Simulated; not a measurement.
# Forms of GaAgI3: one energy to predict

Theory: DFT PBE, scalar-relativistic, plane waves, PAW. Settings: cutoff 420 eV, Γ-centred meshes spaced at most about 0.3 Å⁻¹, and about 0.25 Å⁻¹ or finer for metals (2π included), Gaussian smearing. No spin polarisation.

These are static total energies at zero pressure. Rows are sorted by volume; energies count from the lowest form computed. Coordination counts I atoms around Ag and Ga (those within 1.25 times the shortest such distance or 1.15 times the sum of covalent radii; a plus sign parts nearer from farther groups; the shortest distance is added where it is long for a bond).

```tsv
row	form	source	atoms	coordination	V (Å³/atom)	gap on mesh (eV)	ΔE (meV/atom)
1	P4/mmm	invented	5	Ga 8 from 3.5 Å, Ag 6	33.6	0	91
2	R-3c	invented	10	Ga 6, Ag 3	35.4	0	10
3	P-31m	invented	10	Ga 6, Ag 3	38.3	0	0
4	P4mm	invented	5	Ga 4 from 3.3 Å, Ag 6	39.3	0	122
5	R3m	invented	5	Ga 3 from 3.1 Å, Ag 6	39.7	0	107
6	I4mm	invented	5	Ga 1+4, Ag 5	47.0	0	?
```

The cell of row 6:

```xyz
5
Lattice="-2.8790 2.8790 7.0949 2.8790 -2.8790 7.0949 2.8790 2.8790 -7.0949" Properties=species:S:1:pos:R:3 pbc="T T T"
Ga    0.0000    0.0000    2.7644
Ag    0.0000    0.0000   11.3965
I     2.8790    0.0000    3.5152
I     0.0000    2.8790    3.5152
I     0.0000    0.0000    0.1187
```

Q: Estimate the missing energy, and say where the row ranks.

A: 15 meV/atom, which puts it above row 2 and below row 1. Counting I atoms around Ag and Ga, row 6 has Ga 1+4, Ag 5 and the lowest form (row 3) has Ga 6, Ag 3.

An observed structure of this formula, if there is one, may be missing.

The k mesh leaves some 4 meV/atom of noise in the energy of each metallic cell. Weakly bound directions are ill-defined at this level, which has no dispersion term (P-31m), and this can change margins and order among such cells. These runs have no spin–orbit coupling, which can matter for I. In I4mm, P4/mmm, R3m, P4mm an odd number of electrons in the primitive cell allows no gap without spin; a larger cell or a magnetic state could open one. A magnetic state wasn't ruled out in cells without spin, among them I4mm, P4/mmm, R3m, P4mm. Cells relaxed within their symmetry can be saddle points. Some structure types and database cells were kept out of the candidates from the start, so a known form may be missing.
